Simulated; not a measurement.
Hf started on a B site in zincblende BN, 64 atoms, charge −1

All numbers come from an electronic-structure code (PAW, plane waves, no spin–orbit coupling) at the single k point (¼, ¼, ¼) without its symmetry partners. The atoms were relaxed with PBEsol in a fixed cell; other functionals are single points on those atoms unless said otherwise. The valence top and gap of the host come from its small cell on a dense mesh, with the band extrema sought between the mesh points, lined up by the mean potential, PBEsol gap 4.30 eV, HSE06 gap 5.80 eV. The charge correction uses an assumed dielectric constant of 7.1.

Cell: a = 7.212 Å, b = 7.212 Å, c = 7.212 Å, α = 90.00°, β = 90.00°, γ = 90.00°.

Nearest atoms after relaxation, from the placed atom (for vacancies from the middle of the vacant sites): N at 1.85 Å, N at 1.87 Å, N at 1.99 Å, N at 1.99 Å, B at 2.46 Å, B at 2.46 Å, B at 2.48 Å, B at 2.48 Å.

Chemical potentials μ are those of reference phases of the elements at zero temperature by the same functional (the usual solids, diamond for C, grey Sn, and the molecules H2, N2, O2, F2, Cl2, Br2 and S8).

```csv
functional,E(defect) − E(host) − Σ nμ + q·E_VBM (eV),monopole (eV),alignment (eV),formation energy at E_F = VBM (eV),moment (μB),"wall time, shared host"
PBEsol,16.23,0.40,-0.91,15.72,0 (no spin),19 s on NVIDIA H100 (relaxation)
HSE06,17.99,0.40,-0.90,17.49,0 (no spin),33 s on NVIDIA H100
```

**Question.** How does the monopole term follow by hand for this cubic cell?

**Answer.** q²·α·e²/(4πε₀)/(2εL) with the Madelung constant α = 2.837 and e²/4πε₀ = 14.40 eV·Å: 1 × 2.837 × 14.40 / (2 × 7.1 × 7.212) = 0.40 eV.

HSE06 one-electron levels near the gap (the ten most localised at most), from the host's valence top, not corrected for the charge's images:

| level (eV) | spin | filling | atoms sharing it | element of the atom with most weight |
| --- | --- | --- | --- | --- |
| 0.23 | both | 2.00 | 11.4 | N |
| 5.40 | both | 2.00 | 9.5 | Hf |

The charge may sit partly in a band of the host, at the cell's one k point and not at the band edge; then the formation energy is too high and the charge correction doesn't apply as it stands.

All elements are taken at their own reference at once; growth conditions shift these energies, within the limits that competing phases set.

One k point and a cell of this size can leave errors of several tenths of an eV in such numbers.
